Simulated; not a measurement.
# ScB2 (AlB2 type): exact exchange against the cheap answer (a further series)

How far do hybrid functionals move ScB2 (AlB2 type) from its cheap description, and at what price?

Computed with an electronic-structure code (DFT at several levels, plane waves, PAW, unless a step's input says otherwise).

3 further runs of the same task are left out: 3 set aside as unsound or not needed. Runs told in other sessions of the task aren't counted.

## 1. Starting point

The structure is hexagonal, space group P6/mmm (No. 191). Conventional cell: a = 3.146 Å, b = 3.146 Å, c = 3.529 Å, α = 90.00°, β = 90.00°, γ = 120.00°. Sc (site symmetry 6/mmm) is surrounded by 12 B at 2.53 Å. Around B (site symmetry -6m2) lie 3 B at 1.82 Å and 6 Sc at 2.53 Å.

Structure file:

```
Sc B
1.0
     3.14598    0.00000    0.00000
    -1.57299    2.72450    0.00000
     0.00000    0.00000    3.52901
Sc B
1 2
Direct
  0.00000 0.00000 0.00000
  0.33333 0.66667 0.50000
  0.66667 0.33333 0.50000
```

An earlier run on this cell at PBE gave -0.79 GPa at 10.083 Å³/atom (8×8×8 mesh), a metal on this mesh.

All runs below keep this geometry.

Levels to run, all on a 6×6×6 mesh: HSE06 form (screening 0.15 Å⁻¹); PBE0 form (fraction 0.2); HSE06 form (fraction 0.15, screening 0.1 Å⁻¹). Hardware: 4 threads of Arm Neoverse V1, shared host.

An earlier series ran PBE on this mesh: volume 10.083 Å³/atom, pressure -0.87 GPa, a metal on this mesh.

## 2. HSE06 form (screening 0.15 Å⁻¹)

input.yaml reads:

```yaml
crystal:
  lattice:
    - [3.1459761003, 0.0, 0.0]
    - [-1.5729880501, 2.7244952226, 0.0]
    - [0.0, 0.0, 3.5290054014]
  atoms:
    - { symbol: Sc, position: [0.0, 0.0, 0.0] }
    - { symbol: B, position: [0.3333333333, 0.6666666667, 0.5] }
    - { symbol: B, position: [0.6666666667, 0.3333333333, 0.5] }
basis:
  ecutwfc: 420
  ecutrho_ratio: 4
kpoints:
  mp_grid: { grid: [6, 6, 6] }
hamiltonian:
  xc: { preset: hse06, exx: { coeff: 0.25, omega: 0.15 } }
scf:
  occupations: { method: gaussian, width: 0.05 }
  n_extra_bands: 10
output:
  forces: true
  stress: true
  eigenvalues: true
  populations: true
  dos: { projected: true, de: 0.02 }
```

Started as:

```
$ dft run input.yaml --threads 4 --pin off --max-ram 8192MiB --backend cpu --events-out ev --progress --plain --runs-dir out
```

Output:

```text
Warning: output.stress: scf.convergence.dr2_threshold = 1e-7 eV (the SCF's general default) is looser than the 3e-10 eV advised for a printed stress (1e-10 eV for each atom of the cell: 3). What an SCF threshold leaves in a stress goes as its square root, and in the free energy as the threshold itself, and one threshold admits the most on a small cell: of the crystals measured, under no hybrid functional and no lock of the moments, on runs that ended without the residual-converged pass, on stresses that held no estimate of that error, the worst erred by over 100 MPa in a component at 1e-7 eV an atom and by under 5 at 1e-10. Set scf.convergence.dr2_threshold to 3e-10 eV or tighter. The threshold is an SCF's pass mark: one that does not reach it within its budget of iterations ends unconverged, or closes short of it on a stop that the run arms, and scf.convergence.dr2_threshold's page says what that costs each kind of run
Warning: output.stress: scf.exx.energy_threshold = 1e-6 eV is looser than the 3e-8 eV advised for a stress under a hybrid functional (1e-8 eV for each atom of the cell: 3). Every SCF of the exchange loop can meet its threshold on dr2 while the loop round them stops early: no threshold on dr2 bounds what that leaves in the stress. Set scf.exx.energy_threshold to 3e-8 eV or tighter. The threshold is the loop's pass mark: a loop that does not reach it within its budget of cycles ends unconverged, and scf.exx.energy_threshold's page has the law
Warning: RAYON_NUM_THREADS=4 ignored (pool sized by the plan → 4); use --threads N
scf.n_extra_bands = 10 over 9 filled bands (N_el = 17.0): the run solves 19 bands
Engine: dft, aarch64-unknown-linux-gnu
Pseudopotentials: kind: paw
Pseudopotential: Sc, paw, valence charge 11, recommended cutoff 420 eV (normal), Sc.paw
Pseudopotential: B, paw, valence charge 3, recommended cutoff 420 eV (normal), B.paw
Functional definition: unnamed
  parameter a_1 = 0.25
  parameter omega_1 = 0.15/angstrom
  exchange = pbe_x + (-a_1)*pbe_x_sr(omega_1) + a_1*exact_x_sr(omega_1)
  correlation = pbe_c
Crystal: 3 atoms, lattice volume = 30.248 Å³
Basis set: ecut = 420 eV, 563 PW (Γ), exchange–correlation on 48×48×48 points (8 copies of the dense FFT grid, shifted against one another)
Bands: 19, of which v1, the nominal top of the filled ones, is band 9 counted from 1 (8 counted from 0)
Symmetry: 24 space group operations
Space group: P6/mmm (ITA 191), of the structure as read, at distance tolerance 3.1e-5 Å
k-points: 28 of 216
Non-local potential: Sc, projectors of the file, l = 0: 3, l = 1: 2, l = 2: 3, l = 3: 1
Non-local potential: B, projectors of the file, l = 0: 2, l = 1: 2, l = 2: 1
PAW form: soft (Blöchl's): semilocal exchange-correlation on the pseudo side does not see the compensation charge
PAW frozen core: Sc, regenerated for the run's functional, and the local potential with it (the file was generated under x = pbe(κ = 0.804, μ = 0.2195149727645171), c = pbe(β = 0.06672455060314922))
PAW frozen core: B, regenerated for the run's functional, and the local potential with it (the file was generated under x = pbe(κ = 0.804, μ = 0.2195149727645171), c = pbe(β = 0.06672455060314922))
PAW one-centre angular grid: Sc, 590 points (default); XC on 64 Gauss nodes
PAW one-centre angular grid: B, 110 points (default); XC on 64 Gauss nodes
Initial density: superposition of atomic densities (neutral atoms: chi_scale 0, normalization atom), corrected by the library's trained network
Initial wavefunctions: pseudopotential atomic-orbital guess
Functional: x = pbe(κ = 0.804, μ = 0.2195149727645171), c = pbe(β = 0.06672455060314922), warm-up for x = pbe(κ = 0.804, μ = 0.2195149727645171) + 0.25 (exact − pbe) at short range (hse, ω = 0.15 Å⁻¹), c = pbe(β = 0.06672455060314922)
SCF iter   1: F=—  HF=-2450.155144 eV  |F-HF|=—  |Δ(HF+E_count)|=         —  Δρ=3.18e-3  dr2=2.55e-3  ethr=1.77e-3  ⟨swp⟩=6.5  Hψ=2157  notcnv=0
preconditioner: auto → none  [insulator: Δε(μ)=0.068 eV  Ē_g=12.276 eV  σ=0.050 eV  W_gap=0.66  n_scr=8 (ndim 8)  ℏωp=20.3 eV  f_vac=0.000  D(μ)=2.86/eV (n_scr^D=28)]
iter 2 solved again at ethr=1.11e-6 eV; its pass at ethr=1.50e-5 eV (dr2=1.88e-4 eV) is discarded
SCF iter   2: F=—  HF=-2450.154430 eV  |F-HF|=—  |Δ(HF+E_count)|=   7.14e-4  Δρ=1.10e-3  dr2=1.88e-4  ethr=1.11e-6  ⟨swp⟩=2.0  Hψ=1692  notcnv=0  defer=1
SCF iter   3: F=—  HF=-2450.154422 eV  |F-HF|=—  |Δ(HF+E_count)|=   8.37e-6  Δρ=2.33e-4  dr2=7.60e-6  ethr=1.10e-6  ⟨swp⟩=2.0  Hψ=776  notcnv=0
SCF iter   4: F=—  HF=-2450.154427 eV  |F-HF|=—  |Δ(HF+E_count)|=   5.11e-6  Δρ=2.61e-5  dr2=7.48e-8  ethr=4.47e-8  ⟨swp⟩=3.0  Hψ=837  notcnv=0
SCF iter   5: F=—  HF=-2450.154427 eV  |F-HF|=—  |Δ(HF+E_count)|=   9.87e-8  Δρ=4.40e-6  dr2=1.81e-9  ethr=4.40e-10  ⟨swp⟩=4.0  Hψ=1056  notcnv=0
SCF iter   6: F=-2450.154427 eV  HF=-2450.154427 eV  |F-HF|=1.91e-11  |Δ(HF+E_count)|=  4.53e-10  Δρ=4.18e-7  dr2=3.01e-11  ethr=1.07e-11  ⟨swp⟩=2.9  Hψ=824  notcnv=0
SCF 1 converged in 6 iterations: F = -2450.154427 eV  dr2 = 3.01e-11
Initial density: handed on by an earlier stage of this run
Initial wavefunctions: those handed on with the density
Functional: x = pbe(κ = 0.804, μ = 0.2195149727645171) + 0.25 (exact − pbe) at short range (hse, ω = 0.15 Å⁻¹), c = pbe(β = 0.06672455060314922)
Exchange kernel: α = 0.2500, screened, ω = 0.1500 Å⁻¹, Wigner–Seitz truncation, v(0) = 1941.1015 eV·Å³, q-mesh 6×6×6, nearest image of the exchange supercell L = 18.88 Å, pair-density grid 15×15×18, without the augmentation charges, whose exchange is taken in its separable form by FFT convolution over the k-point mesh (sized by the pseudopotential files, 20×20×24 at the most), smooth part of the exact exchange by density-matrix convolution
Frozen-core exchange: fock
iter 1 solved again at ethr=6.00e-4 eV; its pass at ethr=1.00e-1 eV (dr2=1.02e-1 eV) is discarded
SCF iter   1: F=—  HF=-2450.699682 eV  |F-HF|=—  |Δ(HF+E_count)|=         —  Δρ=1.45e-2  dr2=1.24e-1  ethr=6.00e-4  ⟨swp⟩=3.7  Hψ=2381  notcnv=0
preconditioner: auto → none  [metal: Δε(μ)=0.003 eV  Ē_g=14.375 eV  σ=0.050 eV  W_gap=0.04  n_scr=8 (ndim 8)  ℏωp=20.3 eV  f_vac=0.000  D(μ)=5.51/eV (n_scr^D=84)]
SCF iter   2: F=—  HF=-2450.684302 eV  |F-HF|=—  |Δ(HF+E_count)|=   1.54e-2  Δρ=5.75e-3  dr2=1.72e-2  ethr=5.98e-4  ⟨swp⟩=3.5  Hψ=1401  notcnv=0
SCF iter   3: F=—  HF=-2450.683154 eV  |F-HF|=—  |Δ(HF+E_count)|=   1.15e-3  Δρ=2.54e-3  dr2=4.70e-3  ethr=7.74e-5  ⟨swp⟩=3.0  Hψ=1161  notcnv=0
SCF iter   4: F=—  HF=-2450.687465 eV  |F-HF|=—  |Δ(HF+E_count)|=   4.31e-3  Δρ=9.51e-4  dr2=5.00e-4  ethr=9.18e-6  ⟨swp⟩=2.4  Hψ=799  notcnv=0  defer=2
SCF iter   5: F=-2450.687725 eV  HF=-2450.687728 eV  |F-HF|=3.18e-6  |Δ(HF+E_count)|=   2.63e-4  Δρ=2.24e-4  dr2=1.68e-5  ethr=1.58e-6  ⟨swp⟩=3.0  Hψ=830  notcnv=0  defer=1
SCF 2 stopped early in 5 iterations: F = -2450.687725 eV  dr2 = 1.68e-5
hybrid outer 1: dexx = +3.253e-2 eV, tail = 5.38e-5 eV
Exchange kernel: α = 0.2500, screened, ω = 0.1500 Å⁻¹, Wigner–Seitz truncation, v(0) = 1941.1015 eV·Å³, q-mesh 6×6×6, nearest image of the exchange supercell L = 18.88 Å, pair-density grid 15×15×18, without the augmentation charges, whose exchange is taken in its separable form by FFT convolution over the k-point mesh (sized by the pseudopotential files, 20×20×24 at the most), smooth part of the exact exchange by density-matrix convolution
Frozen-core exchange: fock
SCF iter   1: F=—  HF=-2450.687458 eV  |F-HF|=—  |Δ(HF+E_count)|=         —  Δρ=5.99e-5  dr2=6.18e-7  ethr=1.58e-6  ⟨swp⟩=4.5  Hψ=1416  notcnv=0
preconditioner: auto → none  [insulator: Δε(μ)=0.121 eV  Ē_g=14.220 eV  σ=0.050 eV  W_gap=0.80  n_scr=8 (ndim 8)  ℏωp=20.3 eV  f_vac=0.000  D(μ)=1.97/eV (n_scr^D=20)]
SCF iter   2: F=—  HF=-2450.687458 eV  |F-HF|=—  |Δ(HF+E_count)|=   8.44e-7  Δρ=3.47e-5  dr2=2.05e-7  ethr=2.99e-9  ⟨swp⟩=3.9  Hψ=1052  notcnv=0
SCF iter   3: F=—  HF=-2450.687458 eV  |F-HF|=—  |Δ(HF+E_count)|=   1.45e-8  Δρ=1.37e-5  dr2=1.00e-7  ethr=1.18e-9  ⟨swp⟩=3.4  Hψ=886  notcnv=0  defer=3
SCF iter   4: F=-2450.687458 eV  HF=-2450.687458 eV  |F-HF|=3.59e-9  |Δ(HF+E_count)|=   3.49e-8  Δρ=3.97e-6  dr2=5.24e-9  ethr=5.58e-10  ⟨swp⟩=2.2  Hψ=833  notcnv=0  defer=6
SCF 3 converged in 4 iterations: F = -2450.687458 eV  dr2 = 5.24e-9
  Residual-converged pass: ⟨swp⟩=3.0  Hψ=917  notcnv=0  max |occ|·‖R‖ = 2.3e-6 eV (tolerance 2.4e-6 eV)  dr2=5.09e-9  dr2_onsite=2.63e-10  max |Δocc| = 1.2e-11
hybrid outer 2: dexx = +9.564e-7 eV, tail = 1.68e-8 eV, Δε = 4.52e-3 eV (about 1.25e-4 eV left of the loop's levels)
hybrid SCF converged: 2 outer / 9 inner (+6 warm-up), last move |dexx| = 9.56e-7 eV, tail = 1.68e-8 eV
Stability not checked: this state was not tested for a lower state beside it, because the functional holds exact exchange (a hybrid, or Hartree-Fock), whose exchange loop this test does not read (fock_operator; see scf.lower_state_search)
Free energy (F): -2450.687458 eV
Frozen-core exchange: fock
Harris-Foulkes:  -2450.687458 eV  (|F-HF|=3.59e-9)
Internal energy: -2450.684998 eV  (E = F + TS)
E sigma→0 (E₀):  -2450.686228 eV
Entropy (-TS):   -0.002461 eV (-0.820 meV/atom)
Fermi energy:    12.119751 eV
--- Per-component energies (eV) ---
  E_band       = -126.224676
  E_kinetic    = 361.564463
  E_local      = -730.260885  (includes V_loc(G=0)·N_el)
  E_nonlocal   = 100.826028
  E_hartree    = 250.447489
  E_xc         = -137.200104
  E_vxc        = -166.170355  (∫ρ·V_xc dr)
  E_exx        = -46.214383  (= α·E_x^exact, valence–valence)
  E_paw        = -1099.865568  (= ΣΔE_a)
  E_vpaw       = -100.651039  (= ΣTr[D̂ρ^β])
  E_aug_tail   = 0.000002  (compensation charges beyond the density's cutoff)
  E_ewald      = -1149.793895
  E_core_change = -0.188145  (= ΣΔE_core)
  E_smearing   = -0.002461  (= −TS)
  E_closure    = 0.000001  (closes the sum)
  Σ components = -2450.687458   (vs F -2450.687458, Δ=0.00e0)
--- Forces (eV/Å), atoms counted from 1 ---
  atom   1  Sc    -0.00000000    -0.00000000     0.00000000
  atom   2  B     -0.00000000    -0.00000000     0.00000000
  atom   3  B      0.00000000     0.00000000     0.00000000
  max |Σ_I F_I| component: 1.23e-31 eV/Å
--- Stress (GPa, compression-positive) ---
       -2.233280       0.000000       0.000000
       -0.000000      -2.233280       0.000000
        0.000000       0.000000      -1.971832
  P = ⅓ Tr σ = -2.1461 GPa (-21.461 kbar)
--- Band table (eV; the first three rows and the last of 28) ---
  k-point 0: bands = ["-40.6737", "-17.8391", "-17.5022", "-17.5022", "-1.4613", "9.8317", "10.7766", "10.7766", "12.0098", "17.1375", "17.1375", "17.9479", "17.9479", "19.3768", "19.3768", "19.7853", "22.2812", "22.7731", "31.0491"]
  k-point 1: bands = ["-40.6710", "-17.8896", "-17.4993", "-17.4993", "-1.1326", "8.1007", "11.0454", "11.0454", "13.6216", "16.1298", "16.1298", "17.3419", "17.3419", "19.8402", "20.8317", "20.8317", "22.5890", "23.1810", "29.8438"]
  k-point 2: bands = ["-40.6657", "-17.9883", "-17.4935", "-17.4935", "-0.3306", "5.9968", "11.7607", "11.7607", "15.0616", "15.0616", "15.4409", "16.0495", "16.0495", "19.9684", "22.2177", "23.0115", "23.0115", "25.4750", "27.7506"]
  k-point 27: bands = ["-40.5818", "-17.8720", "-17.8488", "-17.8488", "3.6732", "3.6732", "6.8961", "9.9320", "9.9320", "17.7760", "19.0139", "19.0139", "19.4608", "19.4608", "20.3239", "24.3424", "24.3424", "25.6819", "29.4323"]
--- Löwdin populations: 3 sites ---
  site symbol       q [e]
     0     Sc      9.9944
     1      B      3.4854
     2      B      3.4854
  spilling = 0.002048 (of n_electrons = 17.000000)
```

Run time: 11 s. Hardware: 4 threads of Arm Neoverse V1, shared host; peak memory 1.1 GiB.

This gives: volume 10.083 Å³/atom, pressure -2.15 GPa, metallic.

The density of states, summed over windows 1 eV wide (Fermi level at zero):

```tsv
from	to	total	Sc 3d	B 2p
-7	-6	0.44	0.06	0.27
-6	-5	0.63	0.08	0.43
-5	-4	0.98	0.13	0.75
-4	-3	0.98	0.16	0.74
-3	-2	1.75	0.37	1.31
-2	-1	0.83	0.28	0.53
-1	0	0.56	0.32	0.23
0	1	0.65	0.46	0.15
1	2	0.42	0.31	0.09
2	3	0.26	0.18	0.07
3	4	1.14	0.82	0.24
4	5	1.72	1.38	0.24
5	6	2.28	1.80	0.31
```

Below -7 eV the file holds 1.4 more states, down to its end at -10 eV.

The projection uses the shells of the potentials' files: it has no valence p orbitals on Sc, so such weight is missing from the shares.

## 3. PBE0 form (fraction 0.2)

input.yaml: that of step 2 with these lines changed.

```diff
@@ -15,3 +15,3 @@
 hamiltonian:
-  xc: { preset: hse06, exx: { coeff: 0.25, omega: 0.15 } }
+  xc: { exchange: pbe, correlation: pbe, exx: { coeff: 0.2 } }
 scf:
```

Started as:

```
$ dft run input.yaml --threads 4 --pin off --max-ram 8192MiB --backend cpu --events-out ev --progress --plain --runs-dir out
```

Output, cut to the lines that bear on the results:

```text
Warning: output.stress: scf.convergence.dr2_threshold = 1e-7 eV (the SCF's general default) is looser than the 3e-10 eV advised for a printed stress (1e-10 eV for each atom of the cell: 3). What an SCF threshold leaves in a stress goes as its square root, and in the free energy as the [...]
Warning: output.stress: scf.exx.energy_threshold = 1e-6 eV is looser than the 3e-8 eV advised for a stress under a hybrid functional (1e-8 eV for each atom of the cell: 3). Every SCF of the exchange loop can meet its threshold on dr2 while the loop round them stops early: no threshold on [...]
Warning: RAYON_NUM_THREADS=4 ignored (pool sized by the plan → 4); use --threads N
scf.n_extra_bands = 10 over 9 filled bands (N_el = 17.0): the run solves 19 bands
[...]
[... 4 set-up lines as earlier in the session ...]
[...]
Crystal: 3 atoms, lattice volume = 30.248 Å³
Basis set: ecut = 420 eV, 563 PW (Γ), exchange–correlation on 48×48×48 points (8 copies of the dense FFT grid, shifted against one another)
[...]
Stability not checked: this state was not tested for a lower state beside it, because the functional holds exact exchange (a hybrid, or Hartree-Fock), whose exchange loop this test does not read (fock_operator; see scf.lower_state_search)
Free energy (F): -2450.782542 eV
Frozen-core exchange: fock
[...]
E sigma→0 (E₀):  -2450.782264 eV
Entropy (-TS):   -0.000555 eV (-0.185 meV/atom)
Fermi energy:    12.174843 eV
[...]
--- Forces (eV/Å), atoms counted from 1 ---
  atom   1  Sc     0.00000000     0.00000000     0.00000000
  atom   2  B      0.00000000    -0.00000000     0.00000000
  atom   3  B      0.00000000     0.00000000     0.00000000
[...]
--- Stress (GPa, compression-positive) ---
       -2.584355      -0.000000       0.000000
        0.000000      -2.584355       0.000000
        0.000000       0.000000      -1.959423
  P = ⅓ Tr σ = -2.3760 GPa (-23.760 kbar)
--- Band table (eV; the first three rows and the last of 28) ---
  k-point 0: bands = ["-39.9953", "-17.4422", "-17.1516", "-17.1516", "-1.3489", "9.7225", "10.6033", "10.6033", "11.5269", "17.2193", "17.2193", "17.9567", "17.9567", "19.4304", "19.4304", "19.7986", "22.2803", "22.7013", "31.0414"]
[...]
--- Löwdin populations: 3 sites ---
  site symbol       q [e]
     0     Sc     10.0495
     1      B      3.4579
     2      B      3.4579
  spilling = 0.002040 (of n_electrons = 17.000000)
```

Wall time 12 s (4 threads of Arm Neoverse V1, shared host); peak memory 1.1 GiB.

Result: volume 10.083 Å³/atom, pressure -2.38 GPa, metallic.

The density of states, summed over windows 1 eV wide (Fermi level at zero):

```tsv
from	to	total	Sc 3d	B 2p
-7	-6	0.46	0.06	0.29
-6	-5	0.65	0.08	0.45
-5	-4	1.05	0.14	0.80
-4	-3	1.16	0.20	0.87
-3	-2	1.58	0.35	1.17
-2	-1	0.75	0.27	0.46
-1	0	0.55	0.34	0.20
0	1	0.61	0.44	0.14
1	2	0.38	0.28	0.08
2	3	0.25	0.18	0.07
3	4	1.12	0.80	0.25
4	5	1.74	1.41	0.23
5	6	2.29	1.81	0.32
```

Below -7 eV the file holds 1.4 more states, down to its end at -10 eV.

The projection uses the shells of the potentials' files: it has no valence p orbitals on Sc, so such weight is missing from the shares.

(Part 1 of 2 ends here.)
